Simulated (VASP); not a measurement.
Set up this calculation in VASP 6.6.1, as the native input.

```yaml
Task: density of states
Functional: PBE
Potentials_or_basis: VASP PAW PBE potentials, release 64 (In_d)
Cutoff: 520 eV
k_mesh: 12 × 12 × 12
Occupations: fermi-dirac, width 0.03 eV
Spin: no spin polarisation
Dipole_correction: no
k_mesh_for_the_DOS: 18 × 18 × 18
Occupations_for_the_DOS: tetrahedron
Further_INCAR_settings: ALGO = Normal; EDIFF = 1e-07; NBANDS = 12
```

The system is In.

```
CELL_PARAMETERS angstrom
3.08684 0.00000 0.00000
0.00000 3.08684 0.00000
0.00000 0.00000 3.08684
ATOMIC_POSITIONS crystal
In 0.00000 0.00000 0.00000
```

This isn't the form of In at room conditions, which is tetragonal.

The input as run:

POSCAR

```
In
1.0
    3.0868426646      0.0000000000      0.0000000000
    0.0000000000      3.0868426646      0.0000000000
    0.0000000000      0.0000000000      3.0868426646
In
1
Direct
    0.0000000000      0.0000000000      0.0000000000
```

INCAR.step1

```
SYSTEM = In
  PREC = Accurate
  ENCUT = 520
  EDIFF = 1E-7
  ISMEAR = -1
  SIGMA = 0.03
  LREAL = .False.
  LASPH = .True.
  NELM = 100
  ALGO = Normal
  ISIF = 2
  LWAVE = .False.
  LCHARG = .True.
  GGA = PE
  NBANDS = 12
```

KPOINTS.step1

```
Automatic mesh
0
Gamma
  12 12 12
  0 0 0
```

INCAR.step2

```
SYSTEM = In
  PREC = Accurate
  ENCUT = 520
  EDIFF = 1E-7
  ISMEAR = -5
  SIGMA = 0.03
  LREAL = .False.
  LASPH = .True.
  NELM = 100
  ALGO = Normal
  ISIF = 2
  LWAVE = .False.
  LCHARG = .False.
  GGA = PE
  LORBIT = 11
  NBANDS = 12
  NEDOS = 1001
  ICHARG = 11
```

KPOINTS.step2

```
Automatic mesh
0
Gamma
  18 18 18
  0 0 0
```

Potentials or basis: VASP PAW PBE potentials, release 64 (In_d).

The run is started by

```sh
$ cat potpaw_PBE.64/In_d/POTCAR > POTCAR
$ cp INCAR.step1 INCAR
$ cp KPOINTS.step1 KPOINTS
$ mpirun -np 1 vasp_std > vasp.out
$ cp INCAR.step2 INCAR
$ cp KPOINTS.step2 KPOINTS
$ mpirun -np 1 vasp_std > vasp.out
```

Results of the run:

| Property | Result |
| --- | --- |
| Valence electrons inside the program's atomic spheres | In 11.35 |

Wall time 24 s on 1 thread of Intel(R) Xeon(R) Platinum 8559C (Emerald Rapids), with other jobs on the host, peak memory 0.19 GiB.
